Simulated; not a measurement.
Theory: DFT PBE, scalar-relativistic, plane waves, PAW. All cells share a 420 eV cutoff and Γ-centred k meshes spaced at most about 0.3 Å⁻¹ (about 0.25 or finer for metals, 2π included). No spin polarisation.

Temperature and zero-point effects are left out.

Compare these two cells of Ta₃Ti, each relaxed at this level.

A.

```
CELL_PARAMETERS angstrom
0.00000 3.30021 3.30021
3.30021 0.00000 3.30021
3.30021 3.30021 0.00000
ATOMIC_POSITIONS crystal
Ti 0.00000 0.00000 0.00000
Ta 0.50000 0.50000 0.50000
Ta 0.25000 0.25000 0.25000
Ta 0.75000 0.75000 0.75000
```

B.

```
CELL_PARAMETERS angstrom
5.26195 0.00000 0.00000
0.00000 5.26195 0.00000
0.00000 0.00000 5.26195
ATOMIC_POSITIONS crystal
Ti 0.00000 0.00000 0.00000
Ti 0.50000 0.50000 0.50000
Ta 0.00000 0.50000 0.25000
Ta 0.00000 0.50000 0.75000
Ta 0.25000 0.00000 0.50000
Ta 0.75000 0.00000 0.50000
Ta 0.50000 0.75000 0.00000
Ta 0.50000 0.25000 0.00000
```

Problem. Which would you expect to be lower, and how large is the difference?

Solution. B is lower, by 17 meV/atom. A has the BiF3 (D0_3) type, space group Fm-3m (No. 225), 18.0 Å³/atom and no gap on its mesh; B has the A15 type, space group Pm-3n (No. 223), 18.2 Å³/atom and no gap. Counting all near atoms (those within 1.25 times the shortest distance at each site; a plus sign parts nearer from farther groups), A has Ta 8+6, Ti 8+6 and B has Ta 2+12, Ti 12. Even the lower one lies +0.03 eV/atom against the reference forms of the elements (uncorrected), so neither is stable at this level. In A, Ti is surrounded by 8 Ta at 2.86 Å and 6 Ta at 3.30 Å; Ta on a site of symmetry m-3m is surrounded by 8 Ta at 2.86 Å and 6 Ti at 3.30 Å; Ta on a site of symmetry -43m has 4 Ta at 2.86 Å, 4 Ti at 2.86 Å and 6 Ta at 3.30 Å. In B, Ti is surrounded by 12 Ta at 2.94 Å; around Ta lie 2 Ta at 2.63 Å, 4 Ti at 2.94 Å and 8 Ta at 3.22 Å. Both come from invented guesses. Checks on A: phonons real on a 2×2×2 q mesh, imaginary between its points (to 17i cm⁻¹, which can come from the interpolation).

The k mesh leaves some 4 meV/atom of noise in the energy of each metallic cell. These runs have no spin–orbit coupling, which can matter for Ta. Cells relaxed within their symmetry can be saddle points.
